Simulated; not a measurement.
**La₃In in the antiAuCu3 structure**

Computed with an electronic-structure code (plane waves, PAW, 420 eV cutoff): PBE with spin–orbit coupling, two-component spinors, 8×8×8 k-mesh, Gaussian smearing of 0.05 eV; PAW files: the program's generated set soft_2.

```yaml
crystal:
  lattice:
    - [5.07540, 0.00000, 0.00000]
    - [0.00000, 5.07540, 0.00000]
    - [0.00000, 0.00000, 5.07540]
  atoms:
    - { symbol: La, position: [0.00000, 0.50000, 0.50000] }
    - { symbol: La, position: [0.50000, 0.50000, 0.00000] }
    - { symbol: La, position: [0.50000, 0.00000, 0.50000] }
    - { symbol: In, position: [0.00000, 0.00000, 0.00000] }
```

The start was a prototype's sites filled with these elements; the Crystallography Open Database holds the compound in this structure.

The cell has space group Pm-3m (read at 0.01 Å). In it the stress is 0.00, 0.00, 0.00, 0.00, 0.00, 0.00 GPa and the largest force component 0.000 eV/Å. Each change below starts from this cell, without further relaxation. Stress is in GPa, positive in compression, in the order xx, yy, zz, yz, xz, xy; energies are counted from the cell above and are free energies with the smearing's entropy, which match forces and stress in a metal.

Task: What happens when atom 4 (In) is moved by 0.20 Å along z?

Result: The energy changes by 48.5 meV per cell, and the force on it along the shift is -0.489 eV/Å (−F/u = 2.45 eV/Å²). Stress: 0.21, 0.21, 0.22, 0.00, 0.00, 0.00.
```
atom  Fx (eV/Å)     Fy      Fz
 La1      0.000  0.000   0.196
 La2      0.000  0.000   0.097
 La3      0.000  0.000   0.196
 In4      0.000  0.000  -0.489
```
In a harmonic crystal the energy would rise by −½F·u = ½ × 2.45 × 0.20² eV = 48.9 meV, which matches.

Task: What stress follows from an engineering strain of 3 % in yz, atoms carried along?

Result: 0.05, 0.06, 0.06, -0.67, 0.00, 0.00 GPa; the energy changes by 8.3 meV per cell.
The change of the stress over the strain gives a clamped-atom stiffness of about 22 GPa for this component.
In a harmonic crystal the energy would rise by V(½Cε² − σ₀ε), with σ₀ the stress of the unstrained cell, = 8.3 meV, which matches.

Run times: 3 timed runs behind this (inputs of 4 atoms) took 80 s to 3.1 min of wall time each, on 4 threads of Arm Neoverse V1. Launch command: `dft run input.yaml --threads 4 --pin off --max-ram 7168MiB --backend cpu --events-out ev --progress --plain --runs-dir out`. The hosts were shared, so the times are rough. The program was a development build.
